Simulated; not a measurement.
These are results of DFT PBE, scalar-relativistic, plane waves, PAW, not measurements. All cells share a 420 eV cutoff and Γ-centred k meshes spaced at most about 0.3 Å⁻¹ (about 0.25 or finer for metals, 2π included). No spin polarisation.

Temperature and zero-point effects are left out.

Compare these two cells of MgCd3Se4, each relaxed at this level.

A.

```yaml
crystal:
  lattice:
    - [4.02347, -5.68518, 0.00000]
    - [4.02347, 5.68518, 0.00000]
    - [0.00000, 0.00000, 4.02250]
  atoms:
    - { symbol: Mg, position: [0.00000, 0.00000, 0.50000] }
    - { symbol: Cd, position: [0.00000, 0.50000, 0.00000] }
    - { symbol: Cd, position: [0.50000, 0.00000, 0.00000] }
    - { symbol: Cd, position: [0.50000, 0.50000, 0.50000] }
    - { symbol: Se, position: [0.75725, 0.75725, 0.00000] }
    - { symbol: Se, position: [0.24275, 0.24275, 0.00000] }
    - { symbol: Se, position: [0.75284, 0.24716, 0.50000] }
    - { symbol: Se, position: [0.24716, 0.75284, 0.50000] }
```

B.

```yaml
crystal:
  lattice:
    - [4.02054, 0.00000, 0.00000]
    - [0.00000, 4.02054, 0.00000]
    - [0.00000, 0.00000, 11.39332]
  atoms:
    - { symbol: Mg, position: [0.00000, 0.00000, 0.50000] }
    - { symbol: Cd, position: [0.00000, 0.00000, 0.00000] }
    - { symbol: Cd, position: [0.50000, 0.50000, 0.25198] }
    - { symbol: Cd, position: [0.50000, 0.50000, 0.74803] }
    - { symbol: Se, position: [0.00000, 0.00000, 0.25516] }
    - { symbol: Se, position: [0.50000, 0.50000, 0.50000] }
    - { symbol: Se, position: [0.00000, 0.00000, 0.74484] }
    - { symbol: Se, position: [0.50000, 0.50000, 0.00000] }
```

Question: Which arrangement of the elements on these sites is preferred, and by what margin?

Answer: They are level within the accuracy (2 meV/atom apart, with B the lower in these runs). The two share one framework of sites and differ in which element sits where. A has Mg and Cd ordered on rock salt sites, space group Cmmm (No. 65), 23.0 Å³/atom and no gap on its mesh; B has Mg and Cd ordered on rock salt sites, space group P4/mmm (No. 123), 23.0 Å³/atom and no gap. Counting Se atoms around Cd and Mg (those within 1.25 times the shortest such distance or 1.15 times the sum of covalent radii, 1.27 where that leaves under three), A and B both have Mg 6, Cd 6. In A, Mg has 6 Se at 2.80–2.81 Å; around Cd on a site of symmetry 2/m lie 6 Se at 2.84 Å; Se on a site of symmetry 2mm is surrounded by 2 Mg at 2.80 Å and 4 Cd at 2.84–2.89 Å; 2 more sites not described. In B, Mg has 6 Se at 2.79–2.84 Å; around Cd on a site of symmetry 4/mmm lie 6 Se at 2.84–2.91 Å; around Se on a site of symmetry 4mm lie 1 Mg at 2.79 Å and 5 Cd at 2.84–2.91 Å; 3 more sites not described. Both come from invented guesses. The lowest form computed isn't among them: it has Mg and Cd ordered on zinc blende sites, space group P-4m2 (No. 115), 29.0 Å³/atom and lies 124 meV/atom below the best shown.

The k mesh leaves some 4 meV/atom of noise in the energy of each metallic cell. The zero gap of Cmmm, P4/mmm may come from the functional, which often closes small gaps. Cells relaxed within their symmetry can be saddle points.
